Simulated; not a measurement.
# LaRu2Si2 (ThCr2Si2 type): zero-pressure volume and bulk modulus with PBE + D3(BJ)-ATM

An exercise on one series of results from a longer session: the logs are not shown, and one member is left open.

Program: an electronic-structure code. Level of theory: DFT PBE + D3(BJ)-ATM, scalar-relativistic, plane waves, PAW. These are calculated values, not measurements.

2 further runs of the same task are left out: 1 that didn't finish, 1 set aside as unsound or not needed. Runs told in other sessions of the task aren't counted.

## The system as given

It takes space group I4/mmm (No. 139, tetragonal). The conventional cell has a = 4.227 Å, b = 4.227 Å, c = 9.917 Å, α = 90.00°, β = 90.00°, γ = 90.00°. La (site symmetry 4/mmm) is surrounded by 8 Ru at 3.26 Å and 10 Si at 3.29 to 3.59 Å. Around Ru (site symmetry -4m2) lie 4 Si at 2.39 Å. Si (site symmetry 4mm) is surrounded by 4 Ru at 2.39 Å and 1 Si at 2.73 Å and 4 La at 3.29 Å.

Structure file:

```
La Ru Si
1.0
    -2.11340    2.11340    4.95839
     2.11340   -2.11340    4.95839
     2.11340    2.11340   -4.95839
La Ru Si
1 2 2
Cartesian
  0.0000 0.0000 0.0000
  0.0000 2.1134 2.4792
  2.1134 0.0000 2.4792
  0.0000 0.0000 3.5910
  0.0000 0.0000 6.3257
```

An earlier run on this cell at PBE gave 1.69 GPa at 17.717 Å³/atom (8×8×8 mesh), no gap.

Set-up of the first run:

Input file input.yaml:

```yaml
crystal:
  lattice:
    - [-2.1133971154, 2.1133971154, 4.958387098]
    - [2.1133971154, -2.1133971154, 4.958387098]
    - [2.1133971154, 2.1133971154, -4.958387098]
  atoms:
    - { symbol: La, position: [0.0, 0.0, 0.0] }
    - { symbol: Ru, position: [0.75, 0.25, 0.5] }
    - { symbol: Ru, position: [0.25, 0.75, 0.5] }
    - { symbol: Si, position: [0.3621177852, 0.3621177852, 0.0] }
    - { symbol: Si, position: [0.6378822148, 0.6378822148, 0.0] }
basis:
  ecutwfc: 420
  ecutrho_ratio: 4
kpoints:
  mp_grid: { grid: [8, 8, 8] }
hamiltonian:
  xc: pbe
  dispersion: d3bjatm
scf:
  occupations: { method: gaussian, width: 0.05 }
output:
  forces: true
  stress: true
  eigenvalues: true
relax:
  f_tol: 0.02
  max_steps: 40
  cell: { stress_tol: 0.2, fix: [volume] }
```

On the command line:

```sh
dft run input.yaml --threads 8 --pin off --max-ram 12288MiB --backend cpu --events-out ev --progress --plain --runs-dir out
```

Steps of the session up to this table: At the given cell; Stepping to 17.473 Å³/atom; Stepping to 17.434 Å³/atom; Volume × 0.98 of the new zero; Volume × 1.02 of the new zero; Volume × 0.96 of the new zero; Volume × 1.04 of the new zero.

One table of the session follows, with a row left open; its other results are not shown here.

It belongs to the step «Energy and pressure against volume». 

| volume (Å³/atom) | energy (meV/atom) | pressure (GPa) |
| --- | --- | --- |
| 16.736 | 12.69 | 6.08 |
| 17.085 | 3.03 | 2.86 |
| 17.434 | 0.00 | 0.03 |
| 17.782 | ? | ? |
| 18.131 | 10.62 | -4.62 |

Q: Estimate the row for volume (Å³/atom) = 17.782 from the others.

Worked estimate for «energy (meV/atom)». A straight line through the neighbours (17.434, 0.00) and (18.131, 10.62) gives 0.00 + (10.62 − 0.00) × (17.782 − 17.434) / (18.131 − 17.434) = 5.30; a parabola fitted to 3 rows on both sides gives 2.53.

**Answer.** energy (meV/atom): 2.78; pressure (GPa): -2.49. In «energy (meV/atom)» the line misses by +2.52 and the parabola by -0.25.

Time and hardware: 8 of the runs behind this (inputs of 5 atoms) needed 3.7 to 10 s of wall time each (median 7.1 s), on 8 threads of Arm Neoverse V1. Of these: PBE fixed-volume relaxation, 10 s. The hosts were shared, so the times are rough. The program was a development build.
